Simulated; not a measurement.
A N vacancy in β-Si3N4, 41 atoms, charge +2

The calculation used DFT, PBEsol, PAW, plane waves.

Command:

```sh
dft run in.yaml --threads 8 --pin off --max-ram 118750MiB --runs-dir r --events-out ev --progress --plain --backend cuda --devices 0,
```

The input less its lattice and atoms (starting moments on atoms near the defect: 3 μB in all):

```yaml
crystal:
  symmetry: { detect: false }
kpoints:
  mp_grid: { grid: [1, 1, 1], shift: [0.25, 0.25, 0.25] }
hamiltonian:
  xc: pbesol
total_charge: 2
magnetization:
  spin_polarized: true
scf:
  occupations: { method: fermi_dirac, width: 0.01 }
relax:
  f_tol: 0.03
  max_steps: 80
  escape_saddle: false
  adjacent_minimum: "off"
output:
  forces: true
  eigenvalues: true
  populations: true
  charged_corrections: { epsilon: 8 }
```

Start:

```
Si N
1.0
     7.62472    0.00000    0.00000
    -3.81236    6.60320    0.00000
     0.00000    0.00000    8.73130
Si N
18 23
Cartesian
  -1.5701 5.1237 0.7465
  -1.6221 5.0869 3.5972
  -1.5885 5.0450 6.5061
  0.2008 2.6776 0.7302
  0.2289 2.7063 3.6408
  0.2029 2.6944 6.5466
  1.3885 5.4589 0.7006
  1.3694 5.4717 3.6098
  1.3685 5.4387 6.5502
  5.4212 1.5386 2.1689
  5.4138 1.5861 5.1030
  5.4053 1.5171 8.0243
  3.6143 3.9501 2.1709
  3.5899 3.9076 5.1035
  3.5825 3.9271 7.9622
  2.4449 1.1539 2.1887
  2.4662 1.1286 5.0899
  2.4384 1.1382 7.9721
  0.0084 4.4000 0.6924
  0.0240 4.4037 3.6737
  -0.0136 4.3690 6.5301
  3.8156 2.2111 2.1865
  3.8033 2.1999 5.0688
  3.8260 2.1566 8.0188
  2.3868 0.1954 0.7324
  2.4645 0.1605 3.6583
  2.4234 0.1936 6.5647
  6.2715 1.9578 0.7298
  6.2453 1.9766 3.6304
  6.2921 1.9425 6.5636
  2.7935 4.4344 0.7513
  2.7675 4.4353 6.5539
  1.4256 6.4019 2.2083
  1.3666 6.4433 5.0984
  1.4115 6.4092 7.9749
  -2.4673 4.6375 2.1928
  -2.4583 4.5813 5.0942
  -2.4254 4.6244 8.0057
  0.9902 2.1799 2.1896
  1.0249 2.1940 5.1174
  1.0564 2.1784 7.9957
```

Steps:

```json
{"step": "start", "energy less the first (eV)": "0.000", "largest force component (eV/Å)": "1.897"}
{"step": "1", "energy less the first (eV)": "-0.586", "largest force component (eV/Å)": "1.239"}
{"step": "2", "energy less the first (eV)": "-0.920", "largest force component (eV/Å)": "0.260"}
{"step": "3", "energy less the first (eV)": "-0.923", "largest force component (eV/Å)": "0.304"}
{"step": "4", "energy less the first (eV)": "-0.943", "largest force component (eV/Å)": "0.155"}
{"step": "5", "energy less the first (eV)": "-0.952", "largest force component (eV/Å)": "0.156"}
{"step": "6", "energy less the first (eV)": "-1.025", "largest force component (eV/Å)": "0.429"}
{"step": "7", "energy less the first (eV)": "-1.079", "largest force component (eV/Å)": "0.577"}
{"step": "8", "energy less the first (eV)": "-1.240", "largest force component (eV/Å)": "0.632"}
{"step": "9", "energy less the first (eV)": "-1.394", "largest force component (eV/Å)": "0.616"}
{"step": "10", "energy less the first (eV)": "-1.418", "largest force component (eV/Å)": "0.470"}
{"step": "11", "energy less the first (eV)": "-1.438", "largest force component (eV/Å)": "0.106"}
{"step": "12", "energy less the first (eV)": "-1.440", "largest force component (eV/Å)": "0.061"}
{"step": "13", "energy less the first (eV)": "-1.442", "largest force component (eV/Å)": "0.019"}
```

A structure on the way, about -0.92 eV from the start:

```xyz
41
Lattice="7.6247 0.0000 0.0000 -3.8124 6.6032 0.0000 0.0000 0.0000 8.7313" Properties=species:S:1:pos:R:3 pbc="T T T"
Si   -1.6382    5.0863    0.7194
Si   -1.6104    5.0662    3.6406
Si   -1.6387    5.0781    6.5527
Si    0.2332    2.6728    0.7257
Si    0.2423    2.6421    3.6353
Si    0.2329    2.6679    6.5374
Si    1.3690    5.4446    0.7235
Si    1.3015    5.5020    3.6507
Si    1.3664    5.4614    6.5571
Si    5.4557    1.5379    2.1858
Si    5.4537    1.5508    5.0872
Si    5.4356    1.5371    7.9974
Si    3.5985    3.8777    2.1671
Si    3.5745    3.9091    5.0909
Si    3.5830    3.9108    7.9961
Si    2.4410    1.1377    2.1804
Si    2.4353    1.1367    5.0923
Si    2.4433    1.1505    7.9976
N    -0.0327    4.4002    0.7414
N     0.0060    4.3749    3.6378
N    -0.0226    4.4020    6.5379
N     3.8341    2.1813    2.2065
N     3.8211    2.2025    5.0792
N     3.8274    2.2006    7.9831
N     2.4297    0.2050    0.7262
N     2.4320    0.1879    3.6372
N     2.4258    0.1974    6.5442
N     6.2725    1.9700    0.7269
N     6.2774    1.9807    3.6350
N     6.2632    1.9946    6.5419
N     2.7605    4.3980    0.7363
N     2.7568    4.4171    6.5344
N     1.4567    6.3841    2.1935
N     1.4313    6.4036    5.0895
N     1.4024    6.3994    8.0081
N    -2.4869    4.6516    2.2030
N    -2.4836    4.6413    5.0748
N    -2.4722    4.6347    8.0041
N     1.0764    2.2160    2.1824
N     1.0791    2.2186    5.0845
N     1.0543    2.2055    7.9975
```

End:

```
Si N
1.0
     7.62472    0.00000    0.00000
    -3.81236    6.60320    0.00000
     0.00000    0.00000    8.73130
Si N
18 23
Direct
  0.17265 0.76669 0.08096
  0.15437 0.74808 0.41654
  0.17261 0.76660 0.75195
  0.23762 0.40551 0.08275
  0.23784 0.40466 0.41649
  0.23758 0.40550 0.75023
  0.59098 0.82574 0.08403
  0.53386 0.89336 0.41653
  0.59088 0.82582 0.74888
  0.83789 0.23514 0.24834
  0.83788 0.23536 0.58457
  0.82962 0.23031 0.91638
  0.76498 0.58546 0.24283
  0.76492 0.58591 0.58993
  0.76503 0.59105 0.91632
  0.41132 0.17191 0.24590
  0.41115 0.17186 0.58698
  0.41039 0.17339 0.91640
  0.33077 0.66480 0.08679
  0.32489 0.66203 0.41646
  0.33080 0.66480 0.74627
  0.67120 0.33093 0.25032
  0.67111 0.33129 0.58283
  0.67072 0.33260 0.91617
  0.33350 0.02796 0.08262
  0.36065 0.01604 0.41646
  0.33338 0.02790 0.75024
  0.97622 0.29863 0.08251
  0.97747 0.30449 0.41647
  0.97626 0.29892 0.75041
  0.69383 0.66686 0.08393
  0.69320 0.66650 0.74882
  0.67044 0.97263 0.25101
  0.67041 0.97298 0.58203
  0.66912 0.96776 0.91648
  0.02384 0.70478 0.24934
  0.02391 0.70493 0.58361
  0.02679 0.70052 0.91643
  0.30842 0.32898 0.25217
  0.30817 0.32881 0.58075
  0.30740 0.33156 0.91643
```

The calculation finished and met its thresholds.

Time: 9.3 s of wall time on one NVIDIA GB300 with 8 processor threads, on a host shared with other runs; peak host memory 1.7 GiB.

**Question.** How much energy did the relaxation gain, and which atom moved most?

**Answer.** 1.44 eV in 13 steps, from a start with small random displacements; atom 8 (Si) moved 0.82 Å, the median atom 0.05 Å (drift of the whole cell removed).

The moment started at 3 μB and ended at 1.0 μB; no other spin state is shown. The one k point has no symmetry partners, which can distort the end along one axis.
